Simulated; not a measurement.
# Notes on RhO2

```
Rh O
1.0
     4.62279    0.00000    0.00000
     0.00000    4.62279    0.00000
     0.00000    0.00000    3.03880
Rh O
2 4
Direct
  0.00000 0.00000 0.00000
  0.50000 0.50000 0.50000
  0.30400 0.30400 0.00000
  0.69600 0.69600 0.00000
  0.80400 0.19600 0.50000
  0.19600 0.80400 0.50000
```

Method: PBE, with U = 4.02 eV and J = 0.57 eV on Rh d (all-electron-ortho-atomic projectors), spin-orbit coupling; PAW, plane waves to 420 eV, 4×4×6 Γ-centred mesh, gaussian occupations (width 0.0127 eV), atoms fixed.

The state carries no moments; the state need not be the lowest.

(1) Are the atoms at rest?

(2) Metal or insulator?

(3) How is the charge shared?

(4) Is the cell too large or too small?

Origin: a known structure type with other elements, at an estimated volume, so it need not be a known compound. Caveats: started without moments under time reversal, so no moment could form; the k mesh is coarse if the cell is a metal.

Answers

(1) Nearly at rest: the largest force is 0.006 eV/Å.

(2) It is a metal, with about 3.9 states/eV a cell as the mean within 0.25 eV of the Fermi level, mostly O p (62 %) and Rh d (37 %).

(3) Bader charges in e: Rh +1.58, O -0.79. In the mean Rh gives up most and O takes most.

(4) The pressure is -1.1 GPa (compression positive), so with the atoms held at these fractions the cell would first shrink. The principal stresses -4.4, -4.4, 5.7 GPa differ, so its shape would change too.

Cost: the run behind this (6 atoms in its input) took 72 s of wall time on 2 threads (processor not recorded). The program was a development build.
